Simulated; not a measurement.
A 10-atom cell of Sr2ZrGeO6 built on the cubic perovskite structure (relaxed group P4/mmm): a zone-centre phonon calculation by perturbation theory in a plane-wave code (PBEsol). The geometry is the PBEsol minimum.

The input:
```yaml
crystal:
  lattice:
    - [4.0267397316, 0.0, 0.0]
    - [0.0, 4.0267397316, 0.0]
    - [0.0, 0.0, 7.795756022]
  atoms:
    - { symbol: Sr, position: [0.0, 0.0, 0.7322570045] }
    - { symbol: Zr, position: [0.5, 0.5, 0.0] }
    - { symbol: O, position: [0.0, 0.5, 0.0] }
    - { symbol: O, position: [0.5, 0.0, 0.0] }
    - { symbol: O, position: [0.5, 0.5, 0.7327773595] }
    - { symbol: Sr, position: [0.0, 0.0, 0.2677429955] }
    - { symbol: Ge, position: [0.5, 0.5, 0.5] }
    - { symbol: O, position: [0.0, 0.5, 0.5] }
    - { symbol: O, position: [0.5, 0.0, 0.5] }
    - { symbol: O, position: [0.5, 0.5, 0.2672226405] }
kpoints:
  mp_grid: { grid: [6, 6, 4] }
hamiltonian:
  xc: pbesol
scf:
  occupations: { method: fixed }
phonons:
  method: dfpt
  dielectric: true
  qpoints: [[0, 0, 0]]
  rigid_motions: translations
```

Run as `dft run input.yaml --threads 4 --pin off --max-ram 6451MiB --backend cpu --events-out ev --progress --plain --runs-dir out`. Wall time 3.3 min on 4 threads of Intel(R) Xeon(R) Platinum 8488C (Sapphire Rapids) (shared host), load about 0.5 per core; peak host memory 2.3 GiB.

Main lines of the log:
```
Pseudopotential: Sr, paw, valence charge 10, recommended cutoff 420 eV (normal)
Pseudopotential: Zr, paw, valence charge 12, recommended cutoff 420 eV (normal)
Pseudopotential: O, paw, valence charge 6, recommended cutoff 420 eV (normal)
Pseudopotential: Ge, paw, valence charge 14, recommended cutoff 420 eV (normal)
Functional definition: PBEsol
Crystal: 10 atoms, lattice volume = 126.405 Å³
Basis set: ecut = 420 eV, 2475 PW (Γ)
Bands: 51, of which v1, the nominal top of the filled ones, is band 41 counted from 1 (40 counted from 0)
Symmetry: 16 space group operations
k-points: 76 of 144 (irreducible under 1 space group operation, time reversal used)
SCF converged after 11 iterations
Free energy (F): -18744.434928 eV
Fermi energy:    9.652558 eV
--- Phonons (Γ-DFPT): 14 representative perturbations + reference, on 76 of 144 k-points ---
  Γ frequencies (cm⁻¹): -65.03 -65.03 -53.70 0.00 0.00 0.00 52.86 52.86 78.50 85.89 85.89 126.28 126.28 168.74 169.90 169.90 202.03 249.39 249.39 257.22 280.60 285.05 285.05 440.06 476.81 476.81 640.17 640.17 691.21 784.21
  ε∞ (high-frequency dielectric tensor):
        4.644024     0.000000     0.000000
        0.000000     4.644024     0.000000
        0.000000     0.000000     4.528556
  Born effective charges Z* (e; rows j = field, columns β = displacement):
    site 0:
         2.57424    0.00000    0.00000
         0.00000    2.57424    0.00000
         0.00000    0.00000    2.55819
    site 1:
         6.28049    0.00000    0.00000
         0.00000    6.28049    0.00000
         0.00000    0.00000    5.59646
    site 2:
        -5.09660    0.00000    0.00000
         0.00000   -1.81282    0.00000
         0.00000    0.00000   -1.79458
    site 3:
        -1.81282    0.00000    0.00000
         0.00000   -5.09660    0.00000
         0.00000    0.00000   -1.79458
    site 4:
        -1.87368    0.00000    0.00000
         0.00000   -1.87368    0.00000
         0.00000    0.00000   -3.86847
    site 5:
         2.57424    0.00000    0.00000
         0.00000    2.57424    0.00000
         0.00000    0.00000    2.55819
    site 6:
         4.76929    0.00000    0.00000
         0.00000    4.76929    0.00000
         0.00000    0.00000    4.16773
    site 7:
        -3.59796    0.00000    0.00000
         0.00000   -1.94351    0.00000
         0.00000    0.00000   -1.77723
    site 8:
        -1.94351    0.00000    0.00000
         0.00000   -3.59796    0.00000
         0.00000    0.00000   -1.77723
    site 9:
        -1.87368    0.00000    0.00000
         0.00000   -1.87368    0.00000
         0.00000    0.00000   -3.86847
  ε∞ is read to err by 2.7e-2, Z* by 3.2e-2 e
  optical modes at Γ without the LO–TO term, one row a degenerate level:
      ω (cm⁻¹)  modes    IR ((D/Å)²/amu)
        -65.03      2            85.2936
        -53.70      1             0.0000
         52.86      2             0.8810
         78.50      1            19.1310
         85.89      2             0.0000
        126.28      2             6.1080
        168.74      1             0.0000
        169.90      2            30.6845
        202.03      1            19.7113
        249.39      2             0.0001
        257.22      1             0.1494
        280.60      1             0.0000
        285.05      2             0.0000
        440.06      1             0.5335
        476.81      2             1.4025
        640.17      2            69.8815
        691.21      1            38.9169
        784.21      1             0.0000
  optical modes at Γ + LO–TO along q̂ = [1.0000, 0.0000, 0.0000]:
      ω (cm⁻¹)  modes    IR ((D/Å)²/amu)
        -65.03      1            42.6468
        -53.70      1             0.0000
         52.01      1             0.0013
         52.86      1             0.4405
         78.50      1            19.1310
         85.89      2             0.0000
        115.11      1             0.1208
        126.28      1             3.0540
        144.92      1             0.1737
        168.74      1             0.0000
        169.90      1            15.3422
        202.03      1            19.7113
        249.39      1             0.0000
        249.39      1             0.0000
        257.22      1             0.1494
        280.60      1             0.0000
        285.05      2             0.0000
        390.91      1            21.2444
        440.06      1             0.5335
        476.81      1             0.7012
        480.52      1             1.3129
        640.17      1            34.9408
        691.21      1            38.9169
        782.78      1            74.2724
        784.21      1             0.0000
  optical modes at Γ + LO–TO along q̂ = [0.0000, 1.0000, 0.0000]: as above
  optical modes at Γ + LO–TO along q̂ = [0.0000, 0.0000, 1.0000]:
      ω (cm⁻¹)  modes    IR ((D/Å)²/amu)
        -65.03      2            85.2936
        -53.70      1             0.0000
         52.86      2             0.8810
         85.89      2             0.0000
        126.28      2             6.1080
        143.28      1             0.5114
        168.74      1             0.0000
        169.90      2            30.6845
        249.39      2             0.0001
        256.82      1             0.0196
        280.60      1             0.0000
        285.05      2             0.0000
        357.05      1            16.3614
        443.44      1             1.1670
        476.81      2             1.4025
        640.17      2            69.8815
        784.21      1             0.0000
        816.22      1            60.3827
```

2 optical levels at Γ are imaginary (65i, 54i cm⁻¹, printed negative): the cell isn't a minimum and would distort. The clamped-ion dielectric constant comes out as 4.64 along x and y, 4.53 along z. Born charges, averaged over directions: Sr +2.57, Zr +6.05, O -2.90 to -2.44, Ge +4.57 e.

The cell comes from a prototype generator: it can be a known phase or a hypothetical one. Spin polarisation is off.
